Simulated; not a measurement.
## B2O3: rattling a relaxed structure

The cell was found from a structure generator's guess, not taken from experiment.

These are results of DFT PBE, scalar-relativistic, plane waves, PAW, not measurements. Plane waves to 420 eV, a k mesh through Γ of 4×4×2 on the computed 20-atom cell and Gaussian smearing (0.02 eV); no spin polarisation.

The cell below (20 atoms, space group P4_2/mmc (No. 131)) is relaxed within its symmetry.

```
B O
1.0
     6.41460    0.00000    0.00000
     0.00000    6.41460    0.00000
     0.00000    0.00000   12.75351
B O
8 12
Direct
  0.28861 0.00000 0.00000
  0.71139 0.00000 0.00000
  0.00000 0.28861 0.50000
  0.00000 0.71139 0.50000
  0.00000 0.00000 0.35599
  0.00000 0.00000 0.85599
  0.00000 0.00000 0.64401
  0.00000 0.00000 0.14401
  0.50000 0.00000 0.00000
  0.19131 0.00000 0.90419
  0.19131 0.00000 0.09581
  0.80869 0.00000 0.90419
  0.80869 0.00000 0.09581
  0.00000 0.50000 0.50000
  0.00000 0.19131 0.40419
  0.00000 0.19131 0.59581
  0.00000 0.80869 0.40419
  0.00000 0.80869 0.59581
  0.00000 0.00000 0.25000
  0.00000 0.00000 0.75000
```

For the test it was strained at random (σ = 1.5 % a component), the atoms were moved at random (σ = 0.10 Å), and all was relaxed again on a coarse 2×2×1 mesh (in the run’s order of axes) with 0.10 eV smearing, with no symmetry imposed.

Question: Does it come back?

Answer: It doesn't return. The energy falls by 20 meV/atom on that mesh, the volume changes by -18.1 %, and the end has space group Cc (No. 9) at a loose tolerance. Relaxed again on a 4×4×2 mesh with 0.02 eV smearing, the new structure lies 20 meV/atom below the first (mesh in the axes of the run's cell; the cell below is made exact in the group named). Space group Cc (No. 9), monoclinic, a = 8.949 Å, b = 8.251 Å, c = 11.357 Å, β = 90.3°. B on its first site is surrounded by 3 O at 1.37–1.38 Å; B on its second site has 3 O at 1.37–1.38 Å; B on its third site has 3 O at 1.37–1.38 Å; O on its first site is surrounded by 2 B at 1.37 Å; 6 more sites not described.

```
CELL_PARAMETERS angstrom
4.47469 -4.12567 0.00000
4.47469 4.12567 0.00000
-0.05067 0.00000 11.35700
ATOMIC_POSITIONS crystal
B 0.60912 0.14478 0.99733
B 0.19281 0.15109 0.00532
B 0.15109 0.19281 0.50532
B 0.14478 0.60912 0.49733
B 0.03517 0.90579 0.64928
B 0.90579 0.03517 0.14928
B 0.05379 0.91375 0.34861
B 0.91375 0.05379 0.84861
O 0.39549 0.23303 0.00440
O 0.70200 0.04783 0.09753
O 0.71708 0.14886 0.89208
O 0.08135 0.14478 0.10963
O 0.11530 0.07083 0.90051
O 0.23303 0.39549 0.50440
O 0.14478 0.08135 0.60963
O 0.07083 0.11530 0.40051
O 0.04783 0.70200 0.59753
O 0.14886 0.71708 0.39208
O 0.90366 0.93487 0.74654
O 0.93487 0.90366 0.24654
```

Wall times with 20 atoms in the input, where recorded: PBE single point, 4.2 s; PBE cell relaxation (3 runs), 1.9 to 5.2 min each. They ran on one thread of Intel Xeon Platinum 8488C (Sapphire Rapids). Launch command: `dft run input.yaml --threads 1 --pin off --max-ram 2560MiB --backend cpu --events-out ev --progress --plain --runs-dir out`. This isn't a like-for-like benchmark. The hosts were shared, so the times are rough. The program was a development build.
